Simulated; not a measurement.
This guess for CdCoCl₄ is about to be relaxed.

```yaml
crystal:
  lattice:
    - [3.06700, -3.90757, 0.00000]
    - [3.06700, 3.90757, 0.00000]
    - [0.00000, 0.00000, 7.27357]
  atoms:
    - { symbol: Cd, position: [0.00000, 0.00000, 0.50000] }
    - { symbol: Co, position: [0.00000, 0.00000, 0.00000] }
    - { symbol: Cl, position: [0.76959, 0.23041, 0.65225] }
    - { symbol: Cl, position: [0.23041, 0.76959, 0.65225] }
    - { symbol: Cl, position: [0.76959, 0.23041, 0.34775] }
    - { symbol: Cl, position: [0.23041, 0.76959, 0.34775] }
```

Computed with DFT PBE, scalar-relativistic, plane waves, PAW. Cutoff 420 eV, Gaussian smearing, Γ-centred meshes. Cell and atoms relax first on a coarse mesh, the cell is then made exact in the group found at 0.06 to 0.08 Å, and last on a converged mesh; the steps can't lower the symmetry of their start. Collinear spin, starting moments Co 3.0 μB.

A guess keeps its type if space group and coordination stay and the shape of the cell changes little (axis ratios within about 15 %, angles within 6°); the volume may change.

Q: Does it keep its structure type, or change into something else?

A: It doesn't keep its type. The symmetry stays Cmmm (No. 65). The volume per atom grows by 33.1 %, from 29.1 to 38.7 Å³. The shortest distance goes from 2.11 Å (Cd–Cl) to 2.32 Å (Co–Cl). Counting neighbours within 15 % of an atom's shortest distance, the start has Cd 4, Cl 2, Co 4 and the end Cd 4, Cl 2, Co 4. In detail, at the end Cd has 4 Cl at 2.54 Å; Co has 4 Cl at 2.32 Å; Cl has 1 Co at 2.32 Å and 1 Cd at 2.54 Å.

```cif
data_structure
_symmetry_space_group_name_H-M 'Cmmm'
_symmetry_Int_Tables_number 65
_cell_length_a 7.6831
_cell_length_b 8.4559
_cell_length_c 7.1411
_cell_angle_alpha 90.000
_cell_angle_beta 90.000
_cell_angle_gamma 90.000
_cell_volume 463.94
loop_
_atom_site_label
_atom_site_type_symbol
_atom_site_symmetry_multiplicity
_atom_site_Wyckoff_symbol
_atom_site_fract_x
_atom_site_fract_y
_atom_site_fract_z
_atom_site_occupancy
Cd1 Cd 2 d 0.00000 0.00000 0.50000 1
Co1 Co 2 a 0.00000 0.00000 0.00000 1
Cl1 Cl 8 o 0.78654 0.00000 0.77084 1
```

The last run used collinear spin, a 6×6×6 mesh for its 6-atom cell and Gaussian smearing of 0.02 eV. No dispersion correction is applied, so the spacing and binding between layers, chains or molecules are poorly described. No Hubbard U is applied to the 3d shell of Co. Another magnetic order may lie lower. A structure relaxed within its symmetry needn't be a true minimum. Another cell of the same search, in Cmmm, lies 90 meV/atom lower, so this cell isn't the stable form at this level.

Timing: 4 of the runs behind this (PBE cell relaxation; inputs of 6 atoms) took 3 to 10 min of wall time each, on one thread of Arm Neoverse V1. Launch command: `dft run input.yaml --threads 1 --pin off --max-ram 2560MiB --backend cpu --events-out ev --progress --plain --runs-dir out`. The hosts were shared with other jobs. The program was a development build.
